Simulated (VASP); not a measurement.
A run of VASP 6.6.1 is set up as follows.

File INCAR:

```
PREC     = Accurate       # precision mode
ENCUT    = 520            # plane-wave cutoff, eV
EDIFF    = 1E-6           # SCF threshold, eV
ISMEAR   = 0              # smearing method
SIGMA    = 0.03           # smearing width, eV
LREAL    = False          # projectors in reciprocal space
LASPH    = True           # aspherical terms in the spheres
NELM     = 150            # most SCF steps
ALGO     = Normal         # electronic algorithm
ISIF     = 2              # what is computed and relaxed
LWAVE    = False          # write WAVECAR
LCHARG   = False          # write CHGCAR
METAGGA  = R2SCAN         # meta-GGA
LMIXTAU  = True         
KPAR     = 2
```

The input KPOINTS:

```
Automatic mesh
0
Gamma
  7 7 2
```

The input POSCAR:

```
MgSe                                    
1.0
    3.8836619478      0.0000000000      0.0000000000
   -1.9418309739      3.3633499050      0.0000000000
    0.0000000000      0.0000000000     12.7967429020
  Mg              Se            
     4     4
Direct
     0.6666666699999979    0.3333333300000021    0.6239034107833987
     0.3333333300000021    0.6666666699999979    0.3760965892166013
     0.3333333300000021    0.6666666699999979    0.1239034107833987
     0.6666666699999979    0.3333333300000021    0.8760965892166013
     0.3333333300000021    0.6666666699999979    0.7500000000000000
     0.6666666699999979    0.3333333300000021    0.2500000000000000
     0.0000000000000000    0.0000000000000000    0.0000000000000000
     0.0000000000000000    0.0000000000000000    0.5000000000000000
```

Potentials or basis: VASP PAW PBE potentials, release 64 (Mg, Se).

Launch:

```sh
$ cat potpaw_PBE.64/Mg/POTCAR potpaw_PBE.64/Se/POTCAR > POTCAR
$ mpirun -np 2 vasp_std > vasp.out
```

What does it give for the pressure?

-1.5 GPa.

What does it give for the band gap on the k mesh?

2.96 eV, indirect (least direct gap 3.18 eV).

Estimate the largest force.

0.010 eV/Å.

Forces on the atoms (eV/Å):
```
Mg   0.000  0.000 -0.010
Mg   0.000  0.000  0.010
Mg   0.000  0.000 -0.010
Mg   0.000  0.000  0.010
Se   0.000  0.000  0.000
Se   0.000  0.000  0.000
Se   0.000  0.000  0.000
Se   0.000  0.000  0.000
```

Caveat: the PAW data sets were made with another functional, which shifts forces and pressure a little; an odd mesh through Γ misses points on the zone boundary, where band edges often lie. r2SCAN opens gaps a little over a GGA but as a rule still falls short of measured ones.

Cost: the r2SCAN single point behind this (8 atoms in its input) needed 2 min on 2 MPI ranks of Intel Xeon 6975P-C (Granite Rapids). The host was shared with other jobs, which can slow a run.
